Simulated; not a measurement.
CrN: the effect of starting spin order

The system is CrN.

```
Cr N
1.0
     2.60648    0.00000    0.00000
     0.00000    2.60648    0.00000
     0.00000    0.00000    2.60648
Cr N
1 1
Direct
  0.00000 0.00000 0.00000
  0.50000 0.50000 0.50000
```

The cell comes from a database or a generator and needn't be the stable form of this composition.

Alike in all runs:

* Program: an electronic-structure code
* Task: single point
* Functional: PBE
* Potentials or basis: built-in PAW
* Cutoff: 420 eV (not typed: the program's choice for these potentials)
* k mesh: 10 × 10 × 10
* Occupations: fermi-dirac, width 0.05 eV

| starting spin order | spin | starting moments | energy over the lowest run (meV/atom) | final net moment (μB) | final largest site moment (μB) |
| --- | --- | --- | --- | --- | --- |
| spin off | no spin polarisation | - | ? | ? | ? |
| fm | collinear spin, ferromagnetic start | [3.0, 0.0] μB | 0.0 | 1.08 | 1.15 |
| random | collinear spin, random start | [-1.38, 0.0] μB | 0.0 | -1.08 | 1.15 |
| ferromagnetic start, larger moments | collinear spin, ferromagnetic start | [4.5, 0.0] μB | 0.0 | 1.08 | 1.15 |

Q: What does the run with starting spin order spin off give?

A: Energy over the lowest run 63.7 meV/atom; final net moment 0.00 μB; final largest site moment 0.00 μB.

Caveats: a cell with one magnetic atom can't hold antiferromagnetic order, which such compounds often take (some runs); the moment fell far below its start of 4.5 μB, so a state of higher moment may lie lower in energy (some runs).

Run times: 4 timed runs behind this (PBE single point; inputs of 2 atoms) needed 0.74 to 2.1 s of wall time each, on 2 threads of Intel Xeon Platinum 8375C (Ice Lake). Launch command: `dft run input.yaml --threads 2 --pin off --max-ram 5632MiB --backend cpu --events-out ev --progress --plain --runs-dir out`. The hosts were shared, so the times are rough. The program was a development build.
